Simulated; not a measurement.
# Calculated ⁹¹Zr nuclear quadrupole resonance for ZrO2 under strain

Cell: an entry of the Crystallography Open Database (COD), relaxed with PBE at fixed cell and then changed (z compressed by 2 %, ions relaxed).

```
Zr O
1.0
     5.26000    0.00000    0.00000
     0.00000    5.06800    0.00000
     0.00000    0.00000    4.97546
Zr O
4 8
Direct
  0.96890 0.73240 0.75734
  0.03110 0.26760 0.25734
  0.46890 0.26760 0.75734
  0.53110 0.73240 0.25734
  0.62619 0.92246 0.88163
  0.37381 0.07754 0.38163
  0.12619 0.07754 0.88163
  0.87381 0.92246 0.38163
  0.76378 0.45866 0.00504
  0.23622 0.54134 0.50504
  0.26378 0.54134 0.00504
  0.73622 0.45866 0.50504
```

Sites (sets of like atoms) are named by element and the number of their first atom in this list.

The numbers come from a DFT calculation (PBE, plane waves and PAW, scalar-relativistic, 420 eV cutoff, Γ-centred 6×6×6 k-points, Fermi–Dirac smearing 0.02 eV).

⁹¹Zr: I = 5/2, Q = -176.0 mb (year-2017 value). Static lattice, zero field.

Question: At which frequencies do the ⁹¹Zr NQR lines lie?

Answer: For I = 5/2 and η = 0 the lines are 3|C_Q|/20 and twice that; η pulls their ratio below 2.

```csv
site,atoms,V_zz (10²¹ V/m²),C_Q (MHz),η,line frequencies (MHz)
Zr,"1, 2, 3, 4",5.60,-23.8,0.46,"4.32, 6.89"
```

Without spin–orbit coupling (the program notes it for Zr) the gradients can shift by some per cent, and by up to a factor of two, as the program warns. At this changed cell the PBE pressure is 10 GPa.

The relaxation (6 steps) took 15 s of wall time (55 s of CPU time) and 0.89 GiB at its peak, on 4 threads of AMD EPYC 9R45 (Zen 5) (x86_64; 16 cores open to the job, memory cap 8.0 GiB, no GPU), a shared host with a load of 0.2 a core.
